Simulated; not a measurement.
**Structure relaxation of RhO**

The calculation used DFT PBE, scalar-relativistic, plane waves, PAW. Cutoff 420 eV, Γ-centred k mesh, Gaussian smearing, no spin polarisation in the final step.

The start puts RhO on the CuAu (L1_0) structure type (P4/mmm, No. 123), with Rh in place of Cu, O in place of Au, at a guessed volume.

```
CELL_PARAMETERS angstrom
2.53410 0.00000 0.00000
0.00000 2.53410 0.00000
0.00000 0.00000 3.32148
ATOMIC_POSITIONS crystal
Rh 0.50000 0.50000 0.50000
O 0.00000 0.00000 0.00000
```

Cell and atoms relax at zero pressure; the relaxation can't lower the symmetry of the start.

Energies over the elements count from the elements' standard structures at the same level (O₂ as a molecule), with no empirical corrections.

Question: Describe the relaxed structure.

Answer: It ends in Pm-3m (No. 221). The result has the caesium chloride structure. Conventional cell: a = 2.760 Å. Around Rh lie 8 O at 2.39 Å and 6 Rh at 2.76 Å; O is coordinated by 8 Rh at 2.39 Å and 6 O at 2.76 Å.

```cif
data_structure
_symmetry_space_group_name_H-M 'Pm-3m'
_symmetry_Int_Tables_number 221
_cell_length_a 2.7602
_cell_length_b 2.7602
_cell_length_c 2.7602
_cell_angle_alpha 90.000
_cell_angle_beta 90.000
_cell_angle_gamma 90.000
_cell_volume 21.03
loop_
_atom_site_label
_atom_site_type_symbol
_atom_site_symmetry_multiplicity
_atom_site_Wyckoff_symbol
_atom_site_fract_x
_atom_site_fract_y
_atom_site_fract_z
_atom_site_occupancy
Rh1 Rh 1 b 0.50000 0.50000 0.50000 1
O1 O 1 a 0.00000 0.00000 0.00000 1
```

Question: What are its volume, energy, density and gap?

Answer: The volume per atom is 10.51 Å³, the density is 9.39 g/cm³ and the energy over the elements is 0.43 eV/atom. The gap on the 20×20×20 mesh is 0 eV (a metal).

The final run used a 20×20×20 mesh on its 2-atom cell and 0.10 eV smearing. For metals, differences of a few meV/atom aren't resolved. A later test with randomly moved atoms lowered the energy by 737 meV/atom on a coarse mesh, so it isn't stable against such moves and is likely a saddle point held by symmetry.

Cost: 6 runs of about 17 core-minutes in all, on Intel Xeon 6975P-C (Granite Rapids) (shared hosts).